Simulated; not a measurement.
## LuBO$_{3}$, a known structure type with other elements, at an estimated volume

```yaml
crystal:
  lattice:
    - [2.48594, 4.30578, 0.00000]
    - [-2.48594, 4.30578, 0.00000]
    - [0.00000, -2.87052, 5.15708]
  atoms:
    - { symbol: Lu, position: [0.00000, 0.00000, 0.00000] }
    - { symbol: Lu, position: [0.50000, 0.50000, 0.50000] }
    - { symbol: O, position: [0.95000, 0.25000, 0.75000] }
    - { symbol: O, position: [0.55000, 0.95000, 0.75000] }
    - { symbol: O, position: [0.25000, 0.55000, 0.75000] }
    - { symbol: O, position: [0.05000, 0.75000, 0.25000] }
    - { symbol: O, position: [0.45000, 0.05000, 0.25000] }
    - { symbol: O, position: [0.75000, 0.45000, 0.25000] }
    - { symbol: B, position: [0.25000, 0.25000, 0.75000] }
    - { symbol: B, position: [0.75000, 0.75000, 0.25000] }
```

The numbers come from plane-wave PAW DFT: r2SCAN, no spin polarisation, 500 eV, 6×6×6 Γ-centred k points, fermi-dirac occupations (width 0.1 eV). Nothing was relaxed.

**Electronic structure.** The gap is 5.64 eV, indirect (the least direct gap found is 5.73 eV). A semilocal functional usually gives too small a gap.
**Forces.** The largest is on O5 (and as large on other atoms): 4.42 eV/Å, components (2.21, -3.83, 0.00). It makes 0° with the line to a nearest neighbour, B9 at 1.49 Å, pointing towards it.
**Charges.** Bader charges in e: Lu +2.27, B +2.34, O -1.54. In the mean B gives up most and O takes most.
**Band edges.** Within 0.7 eV of the edges, the states project mainly on O p (58 %) and Lu f (39 %) below the gap and on B p (59 %), Lu d (19 %) and O p (16 %) above it.

Origin: a known structure type with other elements, at an estimated volume, so it need not be a known compound. Caveats: atoms or cell far from equilibrium.

Timing: the run behind this (10 atoms in its input) took 2 min of wall time on one thread (processor not recorded). The program was a development build.
